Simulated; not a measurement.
Space group P-43m (No. 215). a = 6.505 Å, b = 6.505 Å, c = 6.505 Å, α = 90.00°, β = 90.00°, γ = 90.00°
| atom | site | symmetry | x | y | z |
| --- | --- | --- | --- | --- | --- |
| Si | 1a | -43m | 0.0000 | 0.0000 | 0.0000 |
| Sn | 3c | -42.m | 0.0000 | 0.5000 | 0.5000 |
| Sn | 4e | .3m | 0.2385 | 0.7615 | 0.7615 |

Equation of state of this SiSn7 structure (not necessarily the ground state), with shape and atoms relaxed at each volume where symmetry leaves them free. It has no gap at any of these volumes. These are results of DFT PBE, scalar-relativistic, plane waves, PAW, not measurements.

Settings: cutoff 420 eV, Γ-centred mesh 6×6×6 on the computed 8-atom cell, Gaussian smearing of 0.10 eV; no spin polarisation.

```csv
V (Å³/atom),E − E(largest V) (meV/atom),P (GPa)
30.285,43.45,6.88
31.318,6.37,4.69
32.350,-17.65,2.84
33.383,-30.76,1.30
34.415,-34.78,0.01
35.448,-31.21,-1.07
36.480,-21.31,-1.97
37.857,0.00,-2.95
```

**Question.** Fit a third-order Birch–Murnaghan equation, E = E0 + (9V0B0/16)·[(x − 1)³B0' + (x − 1)²(6 − 4x)] with x = (V0/V)^(2/3), to E(V).

**Answer.** V0 = 34.41 Å³/atom, B0 = 39 GPa, B0' = 5.0.

The cell was found from a proposed guess, not taken from experiment.

Of two of the runs behind this (PBE cell relaxation; inputs of 8 atoms), the shorter took 36 s of wall time and the longer 2 min, on one thread of Intel Xeon Platinum 8259CL (Skylake/Cascade Lake). Launch command: `dft run input.yaml --threads 1 --pin off --max-ram 2560MiB --backend cpu --events-out ev --progress --plain --runs-dir out`. The hosts were shared, and the program was a development build.
